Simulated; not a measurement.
## Which arrangement of a defect in zincblende BN is lowest?

Calculated with an electronic-structure code (density functional theory, PAW, plane waves); no spin–orbit coupling unless a column names it. Supercell B31YN31, charge −1, a = 7.212 Å, b = 7.212 Å, c = 7.212 Å, α = 90.00°, β = 90.00°, γ = 90.00°, the single k point (¼, ¼, ¼) without its symmetry partners. All starts hold the same atoms, so total energies compare directly. Each was relaxed with PBEsol in a fixed cell; other functionals are single points on PBEsol atoms.

Starts (places in fractions of the cell):
- start 1: Y started on a B site and a N vacancy, 4.68 Å apart on the ideal sites at (0.500, 0.500, 0.500; 0.125, 0.125, 0.125)
- start 2: Y started on a B site and a N vacancy, 2.99 Å apart on the ideal sites at (0.500, 0.500, 0.500; 0.125, 0.625, 0.625)
- start 3: Y started on a B site and a N vacancy, 1.56 Å apart on the ideal sites at (0.500, 0.500, 0.500; 0.625, 0.625, 0.625)
- start 4: Y started on a B site and a N vacancy, 3.93 Å apart on the ideal sites at (0.500, 0.500, 0.500; 0.125, 0.125, 0.625)

Task: Which start is likely to end lowest, and by about how much?

Result: PBEsol: start 3, by 3.92 eV over the next; r²SCAN: start 3, by 4.06 eV over the next; HSE06: start 3, by 4.03 eV over the next.

```
  start  PBEsol energy above the lowest (eV)  r²SCAN energy above the lowest (eV)  HSE06 energy above the lowest (eV)  moment (μB; PBEsol, HSE06)    nearest atoms at the end (Å)
start 1                                 4.80                                 4.95                                4.97                 0 (no spin)  N 1.95, N 1.95, N 1.95, N 2.05
start 2                                 5.51                                 5.66                                5.63                 0 (no spin)  N 1.94, N 1.95, N 1.99, N 1.99
start 3                                 0.00                                 0.00                                0.00                 0 (no spin)  N 2.03, N 2.03, B 2.13, N 2.21
start 4                                 3.92                                 4.06                                4.03                 0 (no spin)  N 1.97, N 1.98, N 1.99, N 2.02
```

The functionals agree on the lowest. By HSE06 the Boltzmann weight of the second against the lowest is about 5e-21 at 1000 K, before site counts and vibrations. By HSE06, against the pair started farthest apart (start 1), the nearest (start 3) lies 4.97 eV lower; the far pair isn't yet free of its partner and images. Two or more spare electrons ran without spin, so states with unpaired spins weren't tried; where they sit decides much of these differences.

Nearest atoms count from the first placed atom, else from the first vacant site. Each end is a point of small forces, not tested as a minimum, and a lower structure may exist that no start reached.

Run times: 12 timed runs behind this (inputs of 63 atoms) needed 12 to 56 s of wall time each (median 33 s), on 7 threads of Arm Neoverse V2. For example: r2SCAN single point (4 runs), 12 to 13 s each; PBEsol relaxation (3 runs), 32 to 42 s each; HSE06 single point (4 runs), 50 to 56 s each. Launch command: `dft run in.yaml --threads 7 --pin off --max-ram 13300MiB --runs-dir r --events-out ev --progress --plain`. Each time covers all that its run computed. The hosts were shared with other jobs. The program was a development build.
